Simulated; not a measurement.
# BaScTa: a two-dimensional sheet

The structure comes from a generated guess, relaxed at this level; another structure or a mixture of phases may lie lower.

Theory: DFT PBE, scalar-relativistic, plane waves, PAW. Cutoff 420 eV; k points 18×18×1 on the computed 3-atom cell (Γ-centred); Gaussian smearing, width 0.10 eV; no spin polarisation.

Only a and b repeat, and vacuum parts the sheet from its images along c.

```
Ba Sc Ta
1.0
     3.29550    0.00000    0.00000
    -1.64775    2.85399    0.00000
     0.00000    0.00000   32.87569
Ba Sc Ta
1 1 1
Direct
  0.00000 0.00000 0.36881
  0.33333 0.66667 0.21530
  0.66667 0.33333 0.28280
```

Formation energies are uncorrected and refer to the elements' standard structures at the same level.

```yaml
Layer_group: p3m1 (No. 69)
In-plane_cell: a = 3.296 Å, b = 3.296 Å, γ = 120.0°
Area_per_atom: 3.14 Å²
Thickness_between_the_outermost_nuclei: 5.05 Å
Energy_over_the_elements: +0.91 eV/atom
Band_gap_over_mesh_and_path: none (metal or semimetal)
Density_of_states_at_the_Fermi_level: 2.7 states/eV per cell
Bader_charges_e: Ba1 0.23, Sc2 0.71, Ta3 -0.94
```

Levels along Γ–M–K–Γ, in eV from the Fermi level, sorted by energy at each point. Points in fractions of the primitive reciprocal vectors: Γ (0.000 0.000 0.000), M (0.500 0.000 0.000), K (0.333 0.333 0.000).
```
point  k (1/Å, with 2π)  band 14  band 15  band 16  band 17  band 18  band 19  band 20
    Γ             0.000    -3.33    -1.34    -0.12     0.13     0.31     0.31     0.82
    -             0.157    -3.22    -1.19    -0.16     0.15     0.36     0.41     0.68
    -             0.315    -2.91    -0.95    -0.36     0.03     0.36     0.65     0.76
    -             0.472    -2.48    -0.98    -0.70    -0.27     0.24     0.74     0.80
    -             0.629    -2.13    -1.22    -0.92    -0.66     0.07     0.54     0.77
    -             0.786    -2.09    -1.51    -1.11    -0.69     0.06     0.38     0.69
    -             0.944    -2.14    -1.73    -1.27    -0.69     0.24     0.48     0.61
    M             1.101    -2.16    -1.81    -1.32    -0.72     0.43     0.48     0.58
    -             1.192    -2.12    -1.77    -1.23    -0.71     0.38     0.48     0.57
    -             1.282    -2.04    -1.68    -1.00    -0.66     0.24     0.47     0.55
    -             1.373    -1.92    -1.56    -0.90    -0.38     0.10     0.45     0.61
    -             1.464    -1.78    -1.44    -0.96    -0.28     0.16     0.43     0.89
    -             1.555    -1.68    -1.32    -1.07    -0.44     0.23     0.43     0.84
    -             1.645    -1.64    -1.27    -1.15    -0.58     0.23     0.45     0.77
    K             1.736    -1.69    -1.32    -1.12    -0.62     0.22     0.48     0.74
    -             1.918    -1.73    -1.26    -1.03    -0.59     0.28     0.29     0.89
    -             2.099    -1.71    -1.29    -1.01    -0.56     0.04     0.45     1.09
    -             2.281    -1.70    -1.24    -1.15    -0.46     0.17     0.56     1.06
    -             2.463    -2.21    -0.98    -0.91    -0.26     0.47     0.67     0.81
    -             2.644    -2.78    -0.90    -0.46    -0.01     0.35     0.78     0.92
    -             2.826    -3.18    -1.14    -0.18     0.14     0.38     0.45     0.67
    Γ             3.007    -3.33    -1.34    -0.12     0.13     0.31     0.31     0.82
```

The last run used an 18×18×1 mesh for its 3-atom cell and Gaussian smearing of 0.10 eV. Spin–orbit coupling, which can matter for Ta, is left out.

One of the runs behind this, the PBE single point (3 atoms in its input), took 4.1 min on one thread of Arm Neoverse N1, with a peak memory of 0.69 GiB. Launch command: `dft run input.yaml --threads 1 --pin off --max-ram 2560MiB --backend cpu --events-out ev --progress --plain --runs-dir out`. The host was shared, and the program was a development build.
